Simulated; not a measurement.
These are results of DFT PBE, scalar-relativistic, plane waves, PAW, not measurements. All cells share a 420 eV cutoff and Γ-centred k meshes spaced at most about 0.3 Å⁻¹ (about 0.25 or finer for metals, 2π included). Spin is collinear in cells that carry moments; the others ran without spin or lost their moments.

All energies are static (0 K, no zero-point motion).

Question: Which of these relaxed structures of Cd₃InO is the lowest in energy?
A.
(no moments)
```cif
data_structure
_symmetry_space_group_name_H-M 'Pm-3m'
_symmetry_Int_Tables_number 221
_cell_length_a 4.7235
_cell_length_b 4.7235
_cell_length_c 4.7235
_cell_angle_alpha 90.000
_cell_angle_beta 90.000
_cell_angle_gamma 90.000
_cell_volume 105.39
loop_
_atom_site_label
_atom_site_type_symbol
_atom_site_symmetry_multiplicity
_atom_site_Wyckoff_symbol
_atom_site_fract_x
_atom_site_fract_y
_atom_site_fract_z
_atom_site_occupancy
Cd1 Cd 3 c 0.50000 0.00000 0.50000 1
In1 In 1 a 0.00000 0.00000 0.00000 1
O1 O 1 b 0.50000 0.50000 0.50000 1
```

B.
(parallel moments up to 1.2 μB)
```cif
data_structure
_symmetry_space_group_name_H-M 'Pm-3m'
_symmetry_Int_Tables_number 221
_cell_length_a 5.4593
_cell_length_b 5.4593
_cell_length_c 5.4593
_cell_angle_alpha 90.000
_cell_angle_beta 90.000
_cell_angle_gamma 90.000
_cell_volume 162.71
loop_
_atom_site_label
_atom_site_type_symbol
_atom_site_symmetry_multiplicity
_atom_site_Wyckoff_symbol
_atom_site_fract_x
_atom_site_fract_y
_atom_site_fract_z
_atom_site_occupancy
Cd1 Cd 3 c 0.00000 0.50000 0.50000 1
In1 In 1 b 0.50000 0.50000 0.50000 1
O1 O 1 a 0.00000 0.00000 0.00000 1
```

C.
(no moments)
```cif
data_structure
_symmetry_space_group_name_H-M 'P4mm'
_symmetry_Int_Tables_number 99
_cell_length_a 4.1428
_cell_length_b 4.1428
_cell_length_c 8.5693
_cell_angle_alpha 90.000
_cell_angle_beta 90.000
_cell_angle_gamma 90.000
_cell_volume 147.07
loop_
_atom_site_label
_atom_site_type_symbol
_atom_site_symmetry_multiplicity
_atom_site_Wyckoff_symbol
_atom_site_fract_x
_atom_site_fract_y
_atom_site_fract_z
_atom_site_occupancy
Cd1 Cd 1 a 0.00000 0.00000 0.75767 1
Cd2 Cd 2 c 0.50000 0.00000 0.36080 1
In1 In 1 a 0.00000 0.00000 0.09191 1
O1 O 1 a 0.00000 0.00000 0.50788 1
```

Answer: A. The next of these, C, lies 43 meV/atom higher. Forms: A antiperovskite type, Pm-3m; C P4mm; B antiperovskite type, Pm-3m. Counting Cd or In atoms around O (for each partner element, those within 1.25 times its shortest distance or 1.15 times the sum of covalent radii, where it is the nearest in units of that sum or under 1.3; a plus sign parts groups by distance over the sum of covalent radii; the shortest distance is added where it exceeds 1.18 times the sum of covalent radii): A has O 6; C has O 1+4; B has O 12 from 3.9 Å. All come from invented guesses. The lowest form computed isn't among them: it has space group Pmmm (No. 47), 22.3 Å³/atom and lies 110 meV/atom below the best shown.

The magnetic state reached may not be the lowest. Cells relaxed within their symmetry can be saddle points. Some structure types and database cells were kept out of the candidates from the start, so a known form may be missing.
